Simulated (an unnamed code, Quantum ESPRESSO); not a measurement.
# SiC (Moissanite 3C): modes at Γ and the response to a field, part 2 of 3

Aim: the zone-centre modes of SiC (Moissanite 3C).

Quantum ESPRESSO 7.5; DFT PBE, scalar-relativistic, plane waves, SG15 norm-conserving pseudopotentials.

So far. Step 2 (A probe with smearing): A gap of 1.4 eV opens on this mesh, so the crystal is taken as an insulator; the start stands at 3.5 GPa. Step 4 (Self-consistent run for the response): The cell stands at 0.0060 GPa, close enough for phonons. The relaxed cell has a = 4.381 Å (conventional setting).

## (5) Zone-centre response

At q = 0 one unit cell holds all displacements; symmetry groups them into irreducible representations that are solved one by one. The response to a field gives ε∞ and the Born charges, which polar modes need.

Input file ph.in:

```
phonons
&INPUTPH
  prefix = 'x'
  outdir = './tmp'
  fildyn = 'g.dyn'
  tr2_ph = 1.0d-18
  epsil  = .true.
/
0.000000000 0.000000000 0.000000000
```

On the command line:

```
> OMP_NUM_THREADS=1 mpirun -n 2 ph.x -nk 2 -in ph.in > ph.out
```

The log of the run:

```text
[banners, grids, parts of the stress and lines that vanish by symmetry left out]
[banner, memory and clock lines left out]
Program PHONON v.7.5

     ./tmp/x.save/

     IMPORTANT: XC functional enforced from input :
     Exchange-correlation= PBE
                           (   1   4   3   4   0   0   0)
     Any further DFT definition will be discarded
     Please, verify this is what you really want

     G-vector sticks info

     Reading collected, re-writing distributed wavefunctions in ./tmp/

     Number and degeneracy of irreps per q-point
       N         xq(1)         xq(2)         xq(3)   N irreps
       1   0.000000000   0.000000000   0.000000000       2
        3   3

     Calculation of q =    0.0000000   0.0000000   0.0000000

     phonons

     bravais-lattice index     =            2
     lattice parameter (alat)  =       8.2794  a.u.
     unit-cell volume          =     141.8836 (a.u.)^3
     number of atoms/cell      =            2
     number of atomic types    =            2
     kinetic-energy cut-off    =      80.0000  Ry
     charge density cut-off    =     320.0000  Ry
     convergence threshold     =      1.0E-18
     beta                      =       0.7000
     number of iterations used =            4
     Exchange-correlation= PBE
                           (   1   4   3   4   0   0   0)

     celldm(1)=    8.27937  celldm(2)=    0.00000  celldm(3)=    0.00000
     celldm(4)=    0.00000  celldm(5)=    0.00000  celldm(6)=    0.00000

     crystal axes: (cart. coord. in units of alat)
               a(1) = ( -0.5000  0.0000  0.5000 )
               a(2) = (  0.0000  0.5000  0.5000 )
               a(3) = ( -0.5000  0.5000  0.0000 )

     reciprocal axes: (cart. coord. in units 2 pi/alat)
               b(1) = ( -1.0000 -1.0000  1.0000 )
               b(2) = (  1.0000  1.0000  1.0000 )
               b(3) = ( -1.0000  1.0000 -1.0000 )

     Atoms inside the unit cell:

     Cartesian axes

     site n.  atom      mass           positions (alat units)
        1  Si     28.0850   tau(    1) = (    0.00000    0.00000    0.00000  )
        2  C      12.0110   tau(    2) = (   -0.25000    0.25000    0.25000  )

     Computing dynamical matrix for
                    q = (   0.0000000   0.0000000   0.0000000 )

     25 Sym.Ops. (with q -> -q+G )

     G cutoff =  555.6291  (  13731 G-vectors)     FFT grid: ( 36, 36, 36)
     number of k points=    72
                       cart. coord. in units 2pi/alat
        k(    1) = (   0.0000000   0.0000000   0.0000000), wk =   0.0011574
        k(    2) = (  -0.0833333   0.0833333  -0.0833333), wk =   0.0092593
        k(    3) = (  -0.1666667   0.1666667  -0.1666667), wk =   0.0092593
        [... further k-points left out ...]

     PseudoPot. # 1 for Si read from file:
     ./pseudo/Si.upf
     Pseudo is Norm-conserving, Zval =  4.0
     Using radial grid of  602 points,  4 beta functions with:
                l(1) =   0
                l(2) =   0
                l(3) =   1
                l(4) =   1

     PseudoPot. # 2 for C  read from file:
     ./pseudo/C.upf
     Pseudo is Norm-conserving, Zval =  4.0
     Using radial grid of  602 points,  4 beta functions with:
                l(1) =   0
                l(2) =   0
                l(3) =   1
                l(4) =   1

     Mode symmetry, T_d (-43m)  point group:

     Electric field:
     Dielectric constant
     Born effective charges as d Force / d E

     Atomic displacements:
     There are    2 irreducible representations

     Representation     1      3 modes -  To be done

     Representation     2      3 modes -  To be done

     Alpha used in Ewald sum =   2.8000

     Electric Fields Calculation

      thresh= 1.000E-02 alpha_mix =  0.700 |ddv_scf|^2 =  3.609E-08

      thresh= 1.900E-05 alpha_mix =  0.700 |ddv_scf|^2 =  1.054E-09

      thresh= 3.246E-06 alpha_mix =  0.700 |ddv_scf|^2 =  1.056E-10

      thresh= 1.027E-06 alpha_mix =  0.700 |ddv_scf|^2 =  5.605E-13

      thresh= 7.487E-08 alpha_mix =  0.700 |ddv_scf|^2 =  4.981E-15

      thresh= 7.058E-09 alpha_mix =  0.700 |ddv_scf|^2 =  1.067E-16

      thresh= 1.033E-09 alpha_mix =  0.700 |ddv_scf|^2 =  1.224E-18

      thresh= 1.106E-10 alpha_mix =  0.700 |ddv_scf|^2 =  3.833E-20

     End of electric fields calculation

          Dielectric constant in cartesian axis

          (       6.978443295      -0.000000000      -0.000000000 )
          (      -0.000000000       6.978443295       0.000000000 )
          (      -0.000000000       0.000000000       6.978443295 )

          Effective charges (d Force / dE) in cartesian axis without acoustic sum rule applied (asr)

           atom    1  Si    Mean Z*:        2.71571
      Ex  (        2.71571        0.00000        0.00000 )
      Ey  (        0.00000        2.71571       -0.00000 )
      Ez  (        0.00000       -0.00000        2.71571 )
           atom    2  C     Mean Z*:       -2.71619
      Ex  (       -2.71619       -0.00000       -0.00000 )
      Ey  (       -0.00000       -2.71619        0.00000 )
      Ez  (       -0.00000        0.00000       -2.71619 )

          Effective charges Sum: Mean:       -0.00048
             -0.00048       -0.00000       -0.00000
             -0.00000       -0.00048        0.00000
             -0.00000        0.00000       -0.00048

          Effective charges (d Force / dE) in cartesian axis with asr applied:
           atom    1  Si    Mean Z*:        2.71595
      E*x (        2.71595        0.00000        0.00000 )
      E*y (        0.00000        2.71595       -0.00000 )
      E*z (        0.00000       -0.00000        2.71595 )
           atom    2  C     Mean Z*:       -2.71595
      E*x (       -2.71595       -0.00000       -0.00000 )
      E*y (       -0.00000       -2.71595        0.00000 )
      E*z (       -0.00000        0.00000       -2.71595 )

     Representation #   1 modes #   1   2   3

     Self-consistent Calculation

      thresh= 1.000E-02 alpha_mix =  0.700 |ddv_scf|^2 =  2.381E-07

      thresh= 4.880E-05 alpha_mix =  0.700 |ddv_scf|^2 =  3.503E-09

      thresh= 5.918E-06 alpha_mix =  0.700 |ddv_scf|^2 =  1.265E-10

      thresh= 1.125E-06 alpha_mix =  0.700 |ddv_scf|^2 =  4.098E-14

      thresh= 2.024E-08 alpha_mix =  0.700 |ddv_scf|^2 =  1.327E-15

      thresh= 3.643E-09 alpha_mix =  0.700 |ddv_scf|^2 =  7.149E-18

      thresh= 2.674E-10 alpha_mix =  0.700 |ddv_scf|^2 =  4.103E-19

     End of self-consistent calculation

     Convergence has been achieved

     Representation #   2 modes #   4   5   6

     Self-consistent Calculation

      thresh= 1.000E-02 alpha_mix =  0.700 |ddv_scf|^2 =  1.411E-08

      thresh= 1.188E-05 alpha_mix =  0.700 |ddv_scf|^2 =  7.378E-10

      thresh= 2.716E-06 alpha_mix =  0.700 |ddv_scf|^2 =  5.451E-11

      thresh= 7.383E-07 alpha_mix =  0.700 |ddv_scf|^2 =  2.134E-13

      thresh= 4.619E-08 alpha_mix =  0.700 |ddv_scf|^2 =  5.290E-15

      thresh= 7.273E-09 alpha_mix =  0.700 |ddv_scf|^2 =  5.565E-18

      thresh= 2.359E-10 alpha_mix =  0.700 |ddv_scf|^2 =  5.835E-19

     End of self-consistent calculation

     Convergence has been achieved

     Number of q in the star =    1
     List of q in the star:
          1   0.000000000   0.000000000   0.000000000

          Dielectric constant in cartesian axis

          (       6.978443295      -0.000000000      -0.000000000 )
          (      -0.000000000       6.978443295       0.000000000 )
          (      -0.000000000       0.000000000       6.978443295 )

          Effective charges (d Force / dE) in cartesian axis without acoustic sum rule applied (asr)

           atom    1  Si    Mean Z*:        2.71571
      Ex  (        2.71571        0.00000        0.00000 )
      Ey  (        0.00000        2.71571       -0.00000 )
      Ez  (        0.00000       -0.00000        2.71571 )
           atom    2  C     Mean Z*:       -2.71619
      Ex  (       -2.71619       -0.00000       -0.00000 )
      Ey  (       -0.00000       -2.71619        0.00000 )
      Ez  (       -0.00000        0.00000       -2.71619 )

          Effective charges Sum: Mean:       -0.00048
             -0.00048       -0.00000       -0.00000
             -0.00000       -0.00048        0.00000
             -0.00000        0.00000       -0.00048

          Effective charges (d Force / dE) in cartesian axis with asr applied:
           atom    1  Si    Mean Z*:        2.71595
      E*x (        2.71595        0.00000        0.00000 )
      E*y (        0.00000        2.71595       -0.00000 )
      E*z (        0.00000       -0.00000        2.71595 )
           atom    2  C     Mean Z*:       -2.71595
      E*x (       -2.71595       -0.00000       -0.00000 )
      E*y (       -0.00000       -2.71595        0.00000 )
      E*z (       -0.00000        0.00000       -2.71595 )

     Diagonalizing the dynamical matrix

     q = (    0.000000000   0.000000000   0.000000000 )

 **************************************************************************
     freq (    1) =       1.009265 [THz] =      33.665459 [cm-1]
     freq (    2) =       1.009265 [THz] =      33.665459 [cm-1]
     freq (    3) =       1.009265 [THz] =      33.665459 [cm-1]
     freq (    4) =      23.234923 [THz] =     775.033591 [cm-1]
     freq (    5) =      23.234923 [THz] =     775.033591 [cm-1]
     freq (    6) =      23.234923 [THz] =     775.033591 [cm-1]
 **************************************************************************

     Mode symmetry, T_d (-43m)  point group:

     freq (   1-   3) =         33.7  [cm-1]   --> T_2  G_15 P_4   I+R
     freq (   4-   6) =        775.0  [cm-1]   --> T_2  G_15 P_4   I+R
```

Read from the output:

```yaml
miss_of_the_charge_sum_rule: 4.80e-4 e
largest_acoustic_frequency_at_the_zone_centre_before_the_sum_rule: 33.67 cm⁻¹
highest_optical_zone_centre_mode_no_lo_to_term: 775.0 cm⁻¹
lowest_optical_zone_centre_mode: 775.0 cm⁻¹
mean_high_frequency_dielectric_constant: 6.978
largest_born_charge_in_size_third_of_the_trace: 2.716 e
```

Born charge (rows field, columns displacement), before the sum rule (e), principal values of the symmetric part by kind of site:

```csv
atom,atoms with these values,low,middle,high,mean
Si1,1,2.72,2.72,2.72,2.72
C2,1,-2.72,-2.72,-2.72,-2.72
```

In full for Si1:

```
2.72 0.00 0.00
0.00 2.72 0.00
0.00 0.00 2.72
```

High-frequency dielectric tensor:

```
6.98 0.00 0.00
0.00 6.98 0.00
0.00 0.00 6.98
```

The acoustic modes at Γ come out as far as 33.7 cm⁻¹ from zero, where they should vanish, a sizeable error of basis and grid; the Born charges miss their sum rule by 4.8e-4 e, which is good.

## (6) Modes with the sum rule

A rigid shift of the crystal must cost nothing, but grids and finite bases break this; the acoustic sum rule is imposed before the matrix is diagonalised again. With Born charges the intensities follow, and the static dielectric tensor.

Input file dynmat.in:

```
&INPUT
  fildyn = 'g.dyn'
  asr    = 'simple'
  fileig = 'dynmat.eig'
  lperm  = .true.
/
```

On the command line:

```
> dynmat.x -in dynmat.in > dynmat.out
```

The log of the run:

```text
[banner, memory and clock lines left out]
Program DYNMAT v.7.5

     Reading Dynamical Matrix from file g.dyn
     ...Force constants read
     ...epsilon and Z* read
     A direction for q was not specified:TO-LO splitting will be absent

     Polarizability (A^3 units)
     multiply by 0.334134 for Clausius-Mossotti correction
        10.002621   -0.000000   -0.000000
        -0.000000   10.002621    0.000000
        -0.000000    0.000000   10.002621

     IR activities are in (D/A)^2/amu units

# mode   [cm-1]    [THz]      IR
    1      0.00    0.0000    0.0000
    2      0.00    0.0000    0.0000
    3      0.00    0.0000    0.0000
    4    773.34   23.1842   20.2284
    5    773.34   23.1842   20.2284
    6    773.34   23.1842   20.2284

Electronic dielectric permittivity tensor (relative, adimensional)
         6.978443   -0.000000   -0.000000
        -0.000000    6.978443    0.000000
        -0.000000    0.000000    6.978443

 ... with zone-center polar mode contributions
        10.409551    0.000000   -0.000000
         0.000000   10.409551   -0.000000
        -0.000000   -0.000000   10.409551
```

Read from the output:

- highest optical zone-centre mode (no LO-TO term): 773.3 cm⁻¹
- lowest optical zone-centre mode: 773.3 cm⁻¹
- mean static dielectric constant: 10.41

Unit eigenvectors of the mass-weighted matrix after the sum rule; no LO-TO term. The modes at Γ (shares of kinetic energy by element, %):

```csv
mode,frequency (cm⁻¹),symmetry,Si %,C %
1,0.0,acoustic,70,30
2,0.0,acoustic,70,30
3,0.0,acoustic,70,30
4,773.3,T2,30,70
5,773.3,T2,30,70
6,773.3,T2,30,70
```

Displacements in mode 4 (773.3 cm⁻¹), the largest set to 1:
```
Si1  0.00  0.00 -0.43
C2   0.00  0.00  1.00
```

Degenerate modes summed, no LO-TO term. Lines of the infrared spectrum (strongest = 100):

```csv
position (cm⁻¹),lines merged,label,"IR intensity, relative"
773,3,T2,100
```

Static dielectric tensor (ions relaxed, fixed cell):

```
10.41  0.00  0.00
 0.00 10.41  0.00
 0.00  0.00 10.41
```

The rule also moves an optical mode by 1.7 cm⁻¹.

## (7) Sum rules set otherwise (asr crystal)

The rule can be imposed in more than one way; the choices should agree where the raw error is small.

Input file dynmat.in:

```
&INPUT
  fildyn = 'g.dyn'
  asr    = 'crystal'
  fileig = 'dynmat.eig'
  lperm  = .true.
/
```

On the command line:

```
> dynmat.x -in dynmat.in > dynmat.out
```

The log of the run:

```text
[banner, memory and clock lines left out]
Program DYNMAT v.7.5

     Reading Dynamical Matrix from file g.dyn
     ...Force constants read
     ...epsilon and Z* read
     Acoustic Sum Rule: || Z*(ASR) - Z*(orig)|| =    5.898320E-04
     Acoustic Sum Rule: ||dyn(ASR) - dyn(orig)||=    5.030293E-03
     A direction for q was not specified:TO-LO splitting will be absent

     Polarizability (A^3 units)
     multiply by 0.334134 for Clausius-Mossotti correction
        10.002621   -0.000000   -0.000000
        -0.000000   10.002621    0.000000
        -0.000000    0.000000   10.002621

     IR activities are in (D/A)^2/amu units

# mode   [cm-1]    [THz]      IR
    1     -0.00   -0.0000    0.0000
    2      0.00    0.0000    0.0000
    3      0.00    0.0000    0.0000
    4    774.22   23.2105   20.2284
    5    774.22   23.2105   20.2284
    6    774.22   23.2105   20.2284

Electronic dielectric permittivity tensor (relative, adimensional)
         6.978443   -0.000000   -0.000000
        -0.000000    6.978443    0.000000
        -0.000000    0.000000    6.978443

 ... with zone-center polar mode contributions
        10.401789   -0.000000    0.000000
        -0.000000   10.401789    0.000000
         0.000000    0.000000   10.401789
```

Read from the output:

```
highest optical zone-centre mode (no LO-TO term) : 774.2 cm⁻¹
lowest optical zone-centre mode                  : 774.2 cm⁻¹
mean static dielectric constant                  : 10.40
```

Zone-centre frequencies as printed; negative means imaginary. Modes:

```csv
mode,frequency (cm⁻¹)
1,0
2,0
3,0
4,774.2
5,774.2
6,774.2
```

Against the first rule no mode moves by more than 0.9 cm⁻¹.

## (8) Sum rules set otherwise (asr no)

Without the rule the raw error of the acoustic modes shows.

Input file dynmat.in:

```
&INPUT
  fildyn = 'g.dyn'
  asr    = 'no'
  fileig = 'dynmat.eig'
  lperm  = .true.
/
```

On the command line:

```
> dynmat.x -in dynmat.in > dynmat.out
```

The log of the run:

```text
[banner, memory and clock lines left out]
Program DYNMAT v.7.5

     Reading Dynamical Matrix from file g.dyn
     ...Force constants read
     ...epsilon and Z* read
     A direction for q was not specified:TO-LO splitting will be absent

     Polarizability (A^3 units)
     multiply by 0.334134 for Clausius-Mossotti correction
        10.002621   -0.000000   -0.000000
        -0.000000   10.002621    0.000000
        -0.000000    0.000000   10.002621

     IR activities are in (D/A)^2/amu units

# mode   [cm-1]    [THz]      IR
    1     33.67    1.0093    0.0002
    2     33.67    1.0093    0.0002
    3     33.67    1.0093    0.0002
    4    775.03   23.2349   20.2296
    5    775.03   23.2349   20.2296
    6    775.03   23.2349   20.2296

Electronic dielectric permittivity tensor (relative, adimensional)
         6.978443   -0.000000   -0.000000
        -0.000000    6.978443    0.000000
        -0.000000    0.000000    6.978443

 ... with zone-center polar mode contributions
        10.408313    0.000000    0.000000
         0.000000   10.408313    0.000000
         0.000000    0.000000   10.408313
```

Numbers from this step:

```
highest optical zone-centre mode (no LO-TO term) : 775.0 cm⁻¹
lowest optical zone-centre mode                  : 775.0 cm⁻¹
mean static dielectric constant                  : 10.41
```

Zone-centre frequencies as printed; negative means imaginary. Modes:

```csv
mode,frequency (cm⁻¹)
1,33.67
2,33.67
3,33.67
4,775
5,775
6,775
```

Against the first rule no mode moves by more than 33.7 cm⁻¹.

## (9) Modes along a direction of q (1 0 0)

A longitudinal polar mode sets up a macroscopic field that stiffens it; the term hangs on the direction from which q goes to zero.

Input file dynmat.in:

```
&INPUT
  fildyn = 'g.dyn'
  asr    = 'simple'
  fileig = 'dynmat.eig'
  q(1)   = 1.0
  q(2)   = 0.0
  q(3)   = 0.0
/
```

On the command line:

```
> dynmat.x -in dynmat.in > dynmat.out
```

The log of the run:

```text
[banner, memory and clock lines left out]
Program DYNMAT v.7.5

     Reading Dynamical Matrix from file g.dyn
     ...Force constants read
     ...epsilon and Z* read

     Polarizability (A^3 units)
     multiply by 0.334134 for Clausius-Mossotti correction
        10.002621   -0.000000   -0.000000
        -0.000000   10.002621    0.000000
        -0.000000    0.000000   10.002621

     IR activities are in (D/A)^2/amu units

# mode   [cm-1]    [THz]      IR
    1     -0.00   -0.0000    0.0000
    2      0.00    0.0000    0.0000
    3      0.00    0.0000    0.0000
    4    773.34   23.1842   20.2284
    5    773.34   23.1842   20.2284
    6    944.51   28.3158   20.2284
```

This step gave:

* highest mode moved by the LO-TO term: 944.5 cm⁻¹

Zone-centre frequencies as printed; negative means imaginary. Modes:

```csv
mode,frequency (cm⁻¹)
1,0
2,0
3,0
4,773.3
5,773.3
6,944.5
```

The field moves one mode, from 773 to 944 cm⁻¹; the others stay.

(Continued in part 3 of 3.)

[Host names and launcher messages were left out of these logs when they were recorded.]

[Logs are printed without paths, hosts, clocks, repeated set-up lines and the standing remarks that a program may print on its own settings, such as how far it seeks lower states.]

[Hosts, paths, dates, database ids (printed as entryN), source tags and the programs' standing remarks are cut or masked in the printed files.]
